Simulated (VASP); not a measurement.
# CuAu3 (Pm-3m) in VASP: a series of runs

The runs below take CuAu3 through single point, with PBE.

Everything below comes from runs of VASP 6.6.1. Logs are shortened: lines on timing, memory, paths and dates and some standing lists are left out, and cuts for length are marked.

### 1 Starting point

Symmetry: Pm-3m, No. 221, cubic system. Conventional cell: a = 4.048 Å, b = 4.048 Å, c = 4.048 Å, α = 90.00°, β = 90.00°, γ = 90.00°. Cu (site symmetry m-3m) has 12 Au at 2.86 Å as nearest neighbours. Au (site symmetry 4/mmm) has 4 Cu at 2.86 Å and 8 Au at 2.86 Å as nearest neighbours.

The cell was built by a generator and needn't be a form met in nature.

### 2 Single point, PBE

Contents of INCAR:

```
SYSTEM = CuAu3
  ALGO = Fast
  EDIFF = 1E-7
  ENCUT = 520
  GGA = PE
  ISIF = 2
  ISMEAR = 0
  LASPH = .TRUE.
  LCHARG = .TRUE.
  LELF = .TRUE.
  LREAL = .FALSE.
  LVHAR = .TRUE.
  LWAVE = .FALSE.
  NBANDS = 30
  NELM = 100
  PREC = Accurate
  SIGMA = 0.1
```

Contents of KPOINTS:

```
k-points
0
G
  10 10 10
  0 0 0
```

Contents of POSCAR:

```
CuAu3
1.0
    4.0479111790      0.0000000000      0.0000000000
    0.0000000000      4.0479111790      0.0000000000
    0.0000000000      0.0000000000      4.0479111790
Cu Au
1 3
Direct
    0.0000000000      0.0000000000      0.0000000000
    0.0000000000      0.5000000000      0.5000000000
    0.5000000000      0.0000000000      0.5000000000
    0.5000000000      0.5000000000      0.0000000000
```

Potentials or basis: VASP PAW PBE potentials, release 64 (Cu, Au).

Launch:

```console
cat potpaw_PBE.64/Cu/POTCAR potpaw_PBE.64/Au/POTCAR > POTCAR
mpirun -np 1 vasp_std > vasp.out
```

OUTCAR:

```text
SYSTEM = CuAu3
   EDIFF = 1E-7
   ENCUT = 520
   GGA = PE
   ISIF = 2
   ISMEAR = 0
   LASPH = .TRUE.
   LREAL = .FALSE.
   NELM = 100
   PREC = Accurate

 ion  position               nearest neighbor table
   1  0.000  0.000  0.000-   2 2.86   3 2.86   4 2.86   2 2.86   3 2.86   2 2.86   4 2.86   2 2.86
                             3 2.86   4 2.86   3 2.86   4 2.86
   2  0.000  0.500  0.500-   1 2.86   3 2.86   4 2.86   1 2.86   4 2.86   1 2.86   3 2.86   1 2.86
                             3 2.86   4 2.86   4 2.86   3 2.86
   3  0.500  0.000  0.500-   1 2.86   2 2.86   4 2.86   1 2.86   4 2.86   2 2.86   4 2.86   4 2.86
                             1 2.86   2 2.86   1 2.86   2 2.86
   4  0.500  0.500  0.000-   1 2.86   2 2.86   3 2.86   2 2.86   3 2.86   1 2.86   3 2.86   3 2.86
                             1 2.86   2 2.86   2 2.86   1 2.86

  LATTYP: Found a simple cubic cell.
 ALAT       =     4.0479111790

  Lattice vectors:

 A1 = (   4.0479111790,   0.0000000000,   0.0000000000)
 A2 = (   0.0000000000,   4.0479111790,   0.0000000000)
 A3 = (   0.0000000000,   0.0000000000,   4.0479111790)

Analysis of symmetry for initial positions (statically):
=====================================================================
 Subroutine PRICEL returns:
 Original cell was already a primitive cell.

 Routine SETGRP: Setting up the symmetry group for a
 simple cubic supercell.

 Subroutine GETGRP returns: Found 48 space group operations
 (whereof 48 operations were pure point group operations)
 out of a pool of 48 trial point group operations.

The static configuration has the point symmetry O_h .

Analysis of symmetry for dynamics (positions and initial velocities):
=====================================================================
 Subroutine PRICEL returns:
 Original cell was already a primitive cell.

 Routine SETGRP: Setting up the symmetry group for a
 simple cubic supercell.

 Subroutine GETGRP returns: Found 48 space group operations
 (whereof 48 operations were pure point group operations)
 out of a pool of 48 trial point group operations.

The dynamic configuration has the point symmetry O_h .

 Subroutine INISYM returns: Found 48 space group operations
 (whereof 48 operations are pure point group operations),
 and found     1 'primitive' translations

----------------------------------------------------------------------------------------

                                     Primitive cell

  volume of cell :      66.3274

  direct lattice vectors                    reciprocal lattice vectors
     4.047911179  0.000000000  0.000000000     0.247040994  0.000000000  0.000000000
     0.000000000  4.047911179  0.000000000     0.000000000  0.247040994  0.000000000
     0.000000000  0.000000000  4.047911179     0.000000000  0.000000000  0.247040994

  length of vectors
     4.047911179  4.047911179  4.047911179     0.247040994  0.247040994  0.247040994

  position of ions in fractional coordinates (direct lattice)
     0.000000000  0.000000000  0.000000000
     0.000000000  0.500000000  0.500000000
     0.500000000  0.000000000  0.500000000
     0.500000000  0.500000000  0.000000000

  ion indices of the primitive-cell ions
   primitive index   ion index
                 1           1
                 2           2
                 3           3
                 4           4

----------------------------------------------------------------------------------------

 KPOINTS: k-points

Automatic generation of k-mesh.
 Grid dimensions read from file:
 generate k-points for:   10   10   10

 Generating k-lattice:

  Cartesian coordinates                     Fractional coordinates (reciprocal lattice)
     0.024704099  0.000000000  0.000000000     0.100000000  0.000000000  0.000000000
     0.000000000  0.024704099  0.000000000     0.000000000  0.100000000  0.000000000
     0.000000000  0.000000000  0.024704099     0.000000000  0.000000000  0.100000000

  Length of vectors
     0.024704099  0.024704099  0.024704099

  Shift w.r.t. Gamma in fractional coordinates (k-lattice)
     0.000000000  0.000000000  0.000000000

 Subroutine IBZKPT returns following result:
 ===========================================

 Found     56 irreducible k-points:

 Following reciprocal coordinates:
            Coordinates               Weight
  0.000000  0.000000  0.000000      1.000000
  0.100000  0.000000  0.000000      6.000000
  0.200000  0.000000  0.000000      6.000000
  0.300000  0.000000  0.000000      6.000000
  0.400000  0.000000  0.000000      6.000000
  0.500000  0.000000  0.000000      3.000000
[... 16 lines left out ...]
  0.200000  0.100000  0.100000     24.000000
  0.300000  0.100000  0.100000     24.000000
 [... further k-points ...]
   k-points           NKPTS =     56   k-points in BZ     NKDIM =     56   number of bands    NBANDS=     30
   number of dos      NEDOS =    301   number of ions     NIONS =      4
   total plane-waves  NPLWV =  27000
   dimension x,y,z NGX =    30 NGY =   30 NGZ =   30
   dimension x,y,z NGXF=    60 NGYF=   60 NGZF=   60
   ions per type =               1   3
   NGX,Y,Z   is equivalent  to a cutoff of  12.32, 12.32, 12.32 a.u.
   NGXF,Y,Z  is equivalent  to a cutoff of  24.64, 24.64, 24.64 a.u.
 SYSTEM =  CuAu3
   PREC   = accura    normal or accurate (medium, high low for compatibility)
   ISTART =      0    job   : 0-new  1-cont  2-samecut
   ICHARG =      2    charge: 1-file 2-atom 10-const
   ISPIN  =      1    spin polarized calculation?
   LNONCOLLINEAR =      F non collinear calculations
   LSORBIT =      F    spin-orbit coupling
   LASPH  =      T    aspherical Exc in radial PAW
   ENCUT  =  520.0 eV  38.22 Ry    6.18 a.u.   7.53  7.53  7.53*2*pi/ulx,y,z
   NELM   =    100;   NELMIN=  2; NELMDL= -5     # of ELM steps
   EDIFF  = 0.1E-06   stopping-criterion for ELM
   LREAL  =      F    real-space projection
   EDIFFG = 0.1E-05   stopping-criterion for IOM
   NSW    =      0    number of steps for IOM
   IBRION =     -1    ionic relax: 0-MD 1-quasi-New 2-CG
   NFREE  =      0    steps in history (QN), initial steepest desc. (CG)
   ISIF   =      2    stress and relaxation
   ISYM   =      2    0-nonsym 1-usesym 2-fastsym
   POTIM  = 0.5000    time-step for ionic-motion
   TEBEG  =    0.0;   TEEND  =   0.0 temperature during run
   PSTRESS=    0.0 pullay stress
   NELECT =      44.0000    total number of electrons
   NUPDOWN=      -1.0000    fix difference up-down
   EMIN   =  10.00;   EMAX   =-10.00  energy-range for DOS
   EFERMI =   0.00;   METHOD = LEGACY
   ISMEAR =     0;   SIGMA  =   0.10  broadening in eV -4-tet -1-fermi 0-gaus
   EFERMI_NEDOS =   21; number of points for ismear=-14 and -15
   IALGO  =     68    algorithm
   IMIX   =      4    mixing-type and parameters
     AMIX     =   0.40;   BMIX     =  1.00
     AMIX_MAG =   1.60;   BMIX_MAG =  1.00
  volume/ion in A,a.u.               =      16.58       111.90
  Fermi-wavevector in a.u.,A,eV,Ry     =   1.427780  2.698114 27.736250  2.038557
  Thomas-Fermi vector in A             =   2.547913
   LORBIT       =      0    0 simple, 1 ext, 2 COOP (PROOUT), +10 PAW based schemes
   GGA     = PE    functional components
   LHFCALC =     F    Hartree Fock is set to
   AEXX    =    0.0000 exact exchange contribution
   IVDW    =     0    specifies the selected vdW correction
   LEPSILON=     F    determine dielectric tensor
   LRPA    =     F    only Hartree local field effects (RPA)
 non-spin polarized calculation
 RMM-DIIS sequential band-by-band and
 Gauss-broadening in eV      SIGMA  =   0.10
  energy-cutoff  :      520.00
  volume of cell :       66.33
 maximum number of plane-waves:      1806
   NGX = 15   NGY = 15   NGZ = 15

 number of electron      43.9999990 magnetization

 Free energy of the ion-electron system (eV)
  ---------------------------------------------------
  ext. energy  EPLUGINS =         0.00000000
  ---------------------------------------------------
  free energy    TOTEN  =       -13.49621016 eV

  energy without entropy =      -13.49016969  energy(sigma->0) =      -13.49318992

 E-fermi :   8.4223     XC(G=0): -12.4026

 val. band max:        8.3997656143   @ k =   0.4000   0.4000   0.2000
 cond. band min:       8.4549000776   @ k =   0.4000   0.4000   0.3000
 fundamental gap:      0.0551344633
 Fermi energy:         8.4222616855

 k-point     1 :       0.0000    0.0000    0.0000
  band No.  band energies     occupation
      1      -0.9888      2.00000
      2       1.4108      2.00000
      3       2.1680      2.00000
      4       2.1680      2.00000
      5       2.1680      2.00000
      6       2.2753      2.00000
[... 22 lines left out ...]
     29      18.1006      0.00000
     30      18.1006      0.00000

 k-point     2 :       0.1000    0.0000    0.0000
  band No.  band energies     occupation
      1      -0.8755      2.00000
      2       1.4773      2.00000
      3       2.1979      2.00000
      4       2.2254      2.00000
      5       2.2254      2.00000
      6       2.2930      2.00000
[... 22 lines left out ...]
     29      18.0963      0.00000
     30      18.0963      0.00000

 k-point     3 :       0.2000    0.0000    0.0000
  band No.  band energies     occupation
      1      -0.5431      2.00000
      2       1.6642      2.00000
      3       2.2819      2.00000
      4       2.3330      2.00000
      5       2.3959      2.00000
      6       2.3959      2.00000
[... 22 lines left out ...]
     29      17.7118      0.00000
     30      18.0898      0.00000

 k-point     4 :       0.3000    0.0000    0.0000
  band No.  band energies     occupation
      1      -0.0201      2.00000
      2       1.9206      2.00000
      3       2.3559      2.00000
      4       2.4003      2.00000
      5       2.6723      2.00000
      6       2.6723      2.00000
[... 616 lines left out ...]
     29      17.9380      0.00000
     30      17.9380      0.00000

 k-point    23 :       0.2000    0.1000    0.1000
  band No.  band energies     occupation
      1      -0.3326      2.00000
      2       1.7902      2.00000
      3       2.3423      2.00000
      4       2.3989      2.00000
      5       2.4407      2.00000
      6       2.5683      2.00000
[... 22 lines left out ...]
     29      17.2398      0.00000
     30      18.6374      0.00000

 k-point    24 :       0.3000    0.1000    0.1000
  band No.  band energies     occupation
      1       0.1734      2.00000
      2       2.0432      2.00000
      3       2.4366      2.00000
      4       2.4906      2.00000
      5       2.6895      2.00000
      6       2.7715      2.00000
[... 22 lines left out ...]
     29      18.3107      0.00000
     30      18.9694      0.00000

 [... further k-points ...]
[... 5 lines left out ...]
  --------------------------------------------------------------------------------------
  -------------------------------------------------------------------------------------
  Total       -0.0627497     -0.0627497     -0.0627497      0.0000000     -0.0000000      0.0000000
  in kB       -1.5157570     -1.5157570     -1.5157570      0.0000000     -0.0000000      0.0000000
  external PRESSURE =      -1.5157570 kB  Pullay stress =       0.0000000 kB

 VOLUME and BASIS-vectors are now :
 -----------------------------------------------------------------------------
  energy-cutoff  :      520.00
  volume of cell :       66.33
      direct lattice vectors                 reciprocal lattice vectors
     4.047911179  0.000000000  0.000000000     0.247040994  0.000000000  0.000000000
     0.000000000  4.047911179  0.000000000     0.000000000  0.247040994  0.000000000
     0.000000000  0.000000000  4.047911179     0.000000000  0.000000000  0.247040994

 POSITION                                       TOTAL-FORCE (eV/Angst)
 -----------------------------------------------------------------------------------
      0.00000      0.00000      0.00000         0.000000      0.000000      0.000000
      0.00000      2.02396      2.02396         0.000000      0.000000      0.000000
      2.02396      0.00000      2.02396         0.000000      0.000000      0.000000
      2.02396      2.02396      0.00000         0.000000      0.000000      0.000000
 -----------------------------------------------------------------------------------
    total drift:                                0.000000      0.000000     -0.000000

  FREE ENERGIE OF THE ION-ELECTRON SYSTEM (eV)
  ---------------------------------------------------
  free  energy   TOTEN  =       -13.4962101609 eV

  energy  without entropy=      -13.4901696888  energy(sigma->0) =      -13.49318992
```

It took 1.9 min on 1 thread of AMD EPYC 7R13 (Zen 3), shared host; peak memory 0.2 GiB.

Results:

```yaml
Free_energy: -13.4962 eV
Pressure: -0.2 GPa
Band_gap_on_the_k_mesh: none (metal or under the smearing width)
```

Levels at points of the mesh, in eV from the Fermi level:
```
           k point  band 18  band 19  band 20  band 21  band 22  band 23  band 24  band 25  band 26  band 27
(0.00, 0.00, 0.00)    -1.56    -1.41    -1.41    -1.41     1.16     1.16     1.16     5.58     5.58     6.41
(0.50, 0.00, 0.00)    -2.14    -1.99    -1.82    -1.56    -1.41     5.04     5.30     5.82     5.82     6.29
(0.50, 0.50, 0.00)    -2.04    -2.04    -2.04    -0.73    -0.18    -0.12    -0.12     8.15     8.67     8.86
(0.50, 0.50, 0.50)    -1.59    -1.56    -1.56    -0.85    -0.81    -0.81    -0.81     2.77     2.77     2.77
```

### 3 Single point, PBE (species swapped into the Co3Ni type (P-6m2, No. 187))

Contents of INCAR:

```
ALGO = Fast ; EDIFF = 1E-6
ENCUT = 520 ; GGA = PE
ISIF = 2 ; ISMEAR = 0
LASPH = T ; LCHARG = F
LREAL = F ; LWAVE = F
NBANDS = 30 ; NELM = 100
PREC = Accurate ; SIGMA = 0.1
```

Contents of KPOINTS:

```
k-points
0
Gamma
  6 6 2
```

Contents of POSCAR:

```
CuAu3
1.0
    2.8863913200      0.0000000000      0.0000000000
   -1.4431956600      2.4996882084      0.0000000000
    0.0000000000      0.0000000000      9.2307539682
Cu Au
1 3
Direct
    0.0000000000      0.0000000000      0.0000000000
    0.0000000000      0.0000000000      0.5000000000
    0.6666666667      0.3333333333      0.2305500082
    0.6666666667      0.3333333333      0.7694499918
```

Potentials or basis: VASP PAW PBE potentials, release 64 (Cu, Au).

Launch:

```console
cat potpaw_PBE.64/Cu/POTCAR potpaw_PBE.64/Au/POTCAR > POTCAR
mpirun -np 1 vasp_std > vasp.out
```

OUTCAR:

```text
EDIFF = 1E-6
   ENCUT = 520
   GGA = PE
   ISIF = 2
   ISMEAR = 0
   LASPH = T
   LREAL = F
   NELM = 100
   PREC = Accurate

 ion  position               nearest neighbor table
   1  0.000  0.000  0.000-   3 2.70   4 2.70   3 2.70   4 2.70   3 2.70   4 2.70
   2  0.000  0.000  0.500-   3 2.99   4 2.99   3 2.99   4 2.99   3 2.99   4 2.99
   3  0.667  0.333  0.231-   1 2.70   1 2.70   1 2.70   2 2.99   2 2.99   2 2.99
[... 654 lines left out ...]
  Direction    XX          YY          ZZ          XY          YZ          ZX
  --------------------------------------------------------------------------------------
  -------------------------------------------------------------------------------------
  Total        0.7474431      0.7474431     -0.4046921      0.0000000      0.0000000     -0.0000000
  in kB       17.9808624     17.9808624     -9.7354730      0.0000000      0.0000000     -0.0000000
  external PRESSURE =       8.7420839 kB  Pullay stress =       0.0000000 kB

 VOLUME and BASIS-vectors are now :
 -----------------------------------------------------------------------------
  energy-cutoff  :      520.00
  volume of cell :       66.60
      direct lattice vectors                 reciprocal lattice vectors
     2.886391320  0.000000000  0.000000000     0.346453370  0.200024946  0.000000000
    -1.443195660  2.499688208  0.000000000     0.000000000  0.400049893  0.000000000
     0.000000000  0.000000000  9.230753968     0.000000000  0.000000000  0.108333512

 POSITION                                       TOTAL-FORCE (eV/Angst)
 -----------------------------------------------------------------------------------
      0.00000      0.00000      0.00000        -0.000000      0.000000      0.000000
      0.00000      0.00000      4.61538        -0.000000      0.000000      0.000000
      1.44320      0.83323      2.12815         0.000000     -0.000000     -0.058924
      1.44320      0.83323      7.10260         0.000000     -0.000000      0.058924
 -----------------------------------------------------------------------------------
    total drift:                               -0.000000      0.000000      0.000000

  FREE ENERGIE OF THE ION-ELECTRON SYSTEM (eV)
  ---------------------------------------------------
  free  energy   TOTEN  =       -13.2453765148 eV

  energy  without entropy=      -13.2319611622  energy(sigma->0) =      -13.23866884
```

stdout:

```text
POSCAR found type information on POSCAR CuAu
 POSCAR found :  2 types and       4 ions
 scaLAPACK will be used
 LDA part: xc-table for (Slater+PW92), standard interpolation
 POSCAR, INCAR and KPOINTS ok, starting setup
 FFT: planning ... GRIDC
 FFT: planning ... GRID_SOFT
 FFT: planning ... GRID
 WAVECAR not read
 entering main loop
```

It took 48 s on 1 thread of AMD EPYC 7R13 (Zen 3), shared host; peak memory 0.17 GiB.

Results:

* Free energy: -13.2454 eV
* Pressure: 0.9 GPa
* Largest force: 0.059 eV/Å
* Band gap on the k mesh: none (metal or under the smearing width)

Forces on the atoms (eV/Å):
```
Cu   0.000  0.000  0.000
Au   0.000  0.000  0.000
Au   0.000  0.000 -0.059
Au   0.000  0.000  0.059
```

Caveat: the k mesh is coarse (spacing up to 0.42 Å⁻¹), so the values aren't converged. Spin-orbit coupling is left out, which matters for the levels of Au.
